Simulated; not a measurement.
Geometry optimisation: input, command and trajectory.

```yaml
crystal:
  lattice:
    - [3.7387397571, 0.0, 0.0]
    - [0.0, 3.7387397571, 0.0]
    - [0.0, 0.0, 3.8014263346]
  atoms:
    - { symbol: Cd, position: [0.5, 0.5, 0.5] }
    - { symbol: Ni, position: [0.5, 0.5, 0.044], spin: 0.2 }
    - { symbol: Ni, position: [0.5, 0.0, 0.54], spin: 0.2 }
    - { symbol: Ni, position: [0.0, 0.5, 0.54], spin: 0.2 }
    - { symbol: "N", position: [0.0, 0.0, 0.018], spin: 0.2 }
basis:
  ecutwfc: 420
kpoints:
  mp_grid: { grid: [6, 6, 6] }
hamiltonian:
  xc: pbe
scf:
  occupations: { method: gaussian, width: 0.1 }
  lower_state_search: "off"
output:
  forces: true
  stress: true
  eigenvalues: true
  populations: true
magnetization:
  spin_polarized: true
relax:
  adjacent_minimum: "off"
  f_tol: 0.04
  max_steps: 70
  cell: { stress_tol: 0.4 }
```

```bash
dft run input.yaml --threads 1 --pin off --max-ram 2560MiB --backend cpu --events-out ev --progress --plain --runs-dir out
```

These are results of DFT PBE, scalar-relativistic, plane waves, PAW, not measurements.

Of 31 frames 10 are shown, positions in Å and forces in eV/Å; the SCF threshold varies from step to step. Steps run on the plane waves of an earlier cell, with a Pulay correction in the pressure. The basis is chosen afresh for the last frame, the zero of the energies, and at times for earlier ones too; energy and pressure step there, also at an unchanged geometry. Here that happened at steps 15 (-148 meV/atom, 12.4 GPa), 24 (-36 meV/atom, 2.9 GPa), 29 (-2 meV/atom, 0.1 GPa); the frames before carry an error of that size.

```xyz
5
Lattice="3.7387 0.0000 0.0000 0.0000 3.7387 0.0000 0.0000 0.0000 3.8014" Properties=species:S:1:pos:R:3:forces:R:3 pbc="T T T" step=1 free_energy_over_end_meV_per_atom=5014.21 pressure_GPa=172.43
Cd    1.8694    1.8694    1.9007    0.0000    0.0000   15.3157
Ni    1.8694    1.8694    0.1673    0.0000    0.0000  -20.6750
Ni    1.8694    0.0000    2.0528    0.0000    0.0000    2.8267
Ni    0.0000    1.8694    2.0528    0.0000    0.0000    2.8267
N     0.0000    0.0000    0.0684    0.0000    0.0000   -0.2941
5
Lattice="4.2544 0.0000 0.0000 0.0000 4.2544 0.0000 0.0000 0.0000 4.3219" Properties=species:S:1:pos:R:3:forces:R:3 pbc="T T T" step=4 free_energy_over_end_meV_per_atom=2099.48 pressure_GPa=14.53
Cd    2.1272    2.1272    2.0779    0.0000    0.0000   -3.3080
Ni    2.1272    2.1272   -0.0596    0.0000    0.0000   -1.2572
Ni    2.1272    0.0000    2.5620    0.0000    0.0000    2.9521
Ni    0.0000    2.1272    2.5620    0.0000    0.0000    2.9521
N     0.0000    0.0000   -0.0456    0.0000    0.0000   -1.3391
5
Lattice="4.0365 0.0000 0.0000 0.0000 4.0365 0.0000 0.0000 0.0000 4.7427" Properties=species:S:1:pos:R:3:forces:R:3 pbc="T T T" step=8 free_energy_over_end_meV_per_atom=550.67 pressure_GPa=-6.37
Cd    2.0183    2.0183    1.8748    0.0000    0.0000   -0.1555
Ni    2.0183    2.0183   -0.4130    0.0000    0.0000    0.9917
Ni    2.0183    0.0000    3.5779    0.0000    0.0000    0.3293
Ni    0.0000    2.0183    3.5779    0.0000    0.0000    0.3293
N     0.0000    0.0000   -0.8302    0.0000    0.0000   -1.4948
5
Lattice="3.9147 0.0000 0.0000 0.0000 3.9147 0.0000 0.0000 0.0000 4.7696" Properties=species:S:1:pos:R:3:forces:R:3 pbc="T T T" step=11 free_energy_over_end_meV_per_atom=466.22 pressure_GPa=1.86
Cd    1.9574    1.9574    2.0028    0.0000    0.0000    0.1230
Ni    1.9574    1.9574   -0.2071    0.0000    0.0000   -0.4532
Ni    1.9574    0.0000    3.5980    0.0000    0.0000    0.1299
Ni    0.0000    1.9574    3.5980    0.0000    0.0000    0.1299
N     0.0000    0.0000   -1.1602    0.0000    0.0000    0.0703
5
Lattice="3.9003 0.0000 0.0000 0.0000 3.9003 0.0000 0.0000 0.0000 4.8196" Properties=species:S:1:pos:R:3:forces:R:3 pbc="T T T" step=14 free_energy_over_end_meV_per_atom=462.38 pressure_GPa=0.00
Cd    1.9502    1.9502    2.0085    0.0000    0.0000    0.0100
Ni    1.9502    1.9502   -0.2234    0.0000    0.0000   -0.0067
Ni    1.9502    0.0000    3.6406    0.0000    0.0000   -0.0010
Ni    0.0000    1.9502    3.6406    0.0000    0.0000   -0.0010
N     0.0000    0.0000   -1.1525    0.0000    0.0000   -0.0012
5
Lattice="3.7973 0.0000 0.0000 0.0000 3.7973 0.0000 0.0000 0.0000 5.3870" Properties=species:S:1:pos:R:3:forces:R:3 pbc="T T T" step=18 free_energy_over_end_meV_per_atom=126.21 pressure_GPa=3.97
Cd    1.8986    1.8986    2.2305    0.0000    0.0000   -0.0680
Ni    1.8986    1.8986   -0.1325    0.0000    0.0000    0.1110
Ni    1.8986    0.0000    4.0442    0.0000    0.0000   -0.0338
Ni    0.0000    1.8986    4.0442    0.0000    0.0000   -0.0338
N     0.0000    0.0000   -1.3409    0.0000    0.0000    0.0246
5
Lattice="3.6656 0.0000 0.0000 0.0000 3.6656 0.0000 0.0000 0.0000 5.8747" Properties=species:S:1:pos:R:3:forces:R:3 pbc="T T T" step=21 free_energy_over_end_meV_per_atom=74.84 pressure_GPa=0.01
Cd    1.8328    1.8328    2.3975    0.0000    0.0000   -0.0061
Ni    1.8328    1.8328   -0.0142    0.0000    0.0000    0.0146
Ni    1.8328    0.0000    4.3791    0.0000    0.0000   -0.0260
Ni    0.0000    1.8328    4.3791    0.0000    0.0000   -0.0260
N     0.0000    0.0000   -1.4952    0.0000    0.0000    0.0434
5
Lattice="3.6762 0.0000 0.0000 0.0000 3.6762 0.0000 0.0000 0.0000 5.8512" Properties=species:S:1:pos:R:3:forces:R:3 pbc="T T T" step=24 free_energy_over_end_meV_per_atom=38.41 pressure_GPa=2.84
Cd    1.8381    1.8381    2.3889    0.0000    0.0000   -0.0074
Ni    1.8381    1.8381   -0.0212    0.0000    0.0000    0.0026
Ni    1.8381    0.0000    4.3612    0.0000    0.0000    0.0007
Ni    0.0000    1.8381    4.3612    0.0000    0.0000    0.0007
N     0.0000    0.0000   -1.4824    0.0000    0.0000    0.0033
5
Lattice="3.5979 0.0000 0.0000 0.0000 3.5979 0.0000 0.0000 0.0000 6.3676" Properties=species:S:1:pos:R:3:forces:R:3 pbc="T T T" step=28 free_energy_over_end_meV_per_atom=2.09 pressure_GPa=0.08
Cd    1.7989    1.7989    2.5572    0.0000    0.0000   -0.0030
Ni    1.7989    1.7989    0.0584    0.0000    0.0000   -0.0151
Ni    1.7989    0.0000    4.7338    0.0000    0.0000    0.0042
Ni    0.0000    1.7989    4.7338    0.0000    0.0000    0.0042
N     0.0000    0.0000   -1.6277    0.0000    0.0000    0.0098
5
Lattice="3.5957 0.0000 0.0000 0.0000 3.5957 0.0000 0.0000 0.0000 6.4132" Properties=species:S:1:pos:R:3:forces:R:3 pbc="T T T" step=31 free_energy_over_end_meV_per_atom=0.00 pressure_GPa=-0.15
Cd    1.7979    1.7979    2.5716    0.0000    0.0000   -0.0159
Ni    1.7979    1.7979    0.0587    0.0000    0.0000    0.0239
Ni    1.7979    0.0000    4.7706    0.0000    0.0000   -0.0159
Ni    0.0000    1.7979    4.7706    0.0000    0.0000   -0.0159
N     0.0000    0.0000   -1.6410    0.0000    0.0000    0.0238
```

The start puts this composition into another compound's structure type, which needn't suit it. The cell swells from 10.6 to 16.6 Å³ an atom, so the end can be far from any stable crystal. At the end the space group is P4mm (tolerance 0.05 Å).

It took 8.5 min on 1 thread of AMD EPYC 9R45 96-Core Processor (Zen 5), with other jobs on the host, peak memory 0.58 GiB.

The k mesh is coarse. Moments started parallel, and an antiferromagnetic order may lie lower.